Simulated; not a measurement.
**Bi2TeO2 and its competing phases**

Computed with DFT PBE, scalar-relativistic, plane waves, PAW. Settings: cutoff 420 eV, Γ-centred meshes spaced at most about 0.3 Å⁻¹, and about 0.25 Å⁻¹ or finer for metals (2π included), Gaussian smearing. No spin polarisation.

Energies over the elements count from the elements' standard structures at the same level (O₂ as a molecule), with no fitted energy shifts.

Temperature and zero-point effects are left out. No dispersion correction is applied, so the spacing and binding between layers, chains or molecules are poorly described (I4/mmm), and this can change margins and order among such cells. Spin–orbit coupling, which can matter for Bi and Te, is left out. The reference form of Te is held partly by dispersion forces, which this level lacks.

The competitors are the elements and 22 reference phases of this chemical system (from databases or known types, among them Bi13O20, Bi2O3, Bi2O5, Bi2Te, Bi2Te2O, Bi2Te3, Bi2Te4O11, Bi2TeO2), relaxed at the same level; some compounds that the Crystallography Open Database lists (Bi6Te2O15) aren't among them, so the margin is a lower bound.

The candidate was reached from: Na2HgO2 type (I4/mmm).

```
Bi Te O
1.0
    -1.75623    1.75623    8.29799
     1.75623   -1.75623    8.29799
     1.75623    1.75623   -8.29799
Bi Te O
2 1 2
Direct
  0.66096 0.66096 0.00000
  0.33904 0.33904 0.00000
  0.00000 0.00000 0.00000
  0.79838 0.79838 0.00000
  0.20162 0.20162 0.00000
```

**Question.** Is it stable, and against what?

**Answer.** Not the lowest form: another structure of the same formula lies lower. Its formation energy is -0.580 eV/atom. The lowest competing phase at this composition is this:

```tsv
phase	space group	source	share of atoms	ΔE_f (eV/atom)
Bi2TeO2	Fmm2 (No. 42)	Materials Project	1.0000	-0.878
```

The candidate lies 0.30 eV/atom above this phase. Its margin to the true hull is at least that. The candidate matches no cell in the subsets of the Crystallography Open Database and the Materials Project at hand. The margin is far too high for a likely synthesis.
